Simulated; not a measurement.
All numbers below come from DFT PBE, scalar-relativistic, plane waves, PAW. Settings: cutoff 420 eV, Γ-centred meshes spaced at most about 0.3 Å⁻¹, and about 0.25 Å⁻¹ or finer for metals (2π included), Gaussian smearing. Spin is collinear in cells that carry moments; the others ran without spin or lost their moments.

All energies are static (0 K, no zero-point motion).

Compare these two cells of Lu3Sc2O, each relaxed at this level.

A. (parallel moments up to 0.4 μB)

```yaml
crystal:
  lattice:
    - [4.77608, 0.00000, 0.00000]
    - [-2.38804, 4.13620, 0.00000]
    - [0.00000, 0.00000, 10.76744]
  atoms:
    - { symbol: Lu, position: [0.33333, 0.66667, 0.00000] }
    - { symbol: Lu, position: [0.66667, 0.33333, 0.00000] }
    - { symbol: Sc, position: [0.00000, 0.00000, 0.81896] }
    - { symbol: Sc, position: [0.00000, 0.00000, 0.18104] }
    - { symbol: Lu, position: [0.00000, 0.00000, 0.50000] }
    - { symbol: O, position: [0.00000, 0.00000, 0.00000] }
```

B. (no moments)

```yaml
crystal:
  lattice:
    - [5.07981, 0.00000, 0.00000]
    - [-2.53991, 4.39925, 0.00000]
    - [0.00000, 0.00000, 6.34011]
  atoms:
    - { symbol: Lu, position: [0.00000, 0.00000, 0.00000] }
    - { symbol: Lu, position: [0.33333, 0.66667, 0.50000] }
    - { symbol: Lu, position: [0.33333, 0.66667, 0.00000] }
    - { symbol: Sc, position: [0.66667, 0.33333, 0.77034] }
    - { symbol: Sc, position: [0.66667, 0.33333, 0.22966] }
    - { symbol: O, position: [0.00000, 0.00000, 0.50000] }
```

**Question.** Which is lower in energy, and by how much?

**Answer.** B is lower, by 0.38 eV/atom. A has space group P6/mmm (No. 191), 35.5 Å³/atom and no gap on its mesh; B has space group P-6m2 (No. 187), 23.6 Å³/atom and no gap. Counting Lu or Sc atoms around O (for each partner element, those within 1.25 times its shortest distance or 1.15 times the sum of covalent radii, where it is the nearest in units of that sum or under 1.3; a plus sign parts groups by distance over the sum of covalent radii), A has O 2+6 and B has O 5. Their magnetic states differ too. The denser one is the lower, and pressure would at first widen the difference. Even the lower one lies +0.08 eV/atom against the reference forms of the elements (uncorrected), a margin that errors in the energy of the gaseous reference can exceed. Both come from invented guesses. The lowest form computed isn't among them: it has space group P4/mmm (No. 123), 21.9 Å³/atom and lies 0.58 eV/atom below the best shown.

A magnetic state wasn't ruled out in cells without spin, among them P-6m2. The magnetic state reached may not be the lowest. Cells relaxed within their symmetry can be saddle points. Some structure types and database cells were kept out of the candidates from the start, so a known form may be missing.
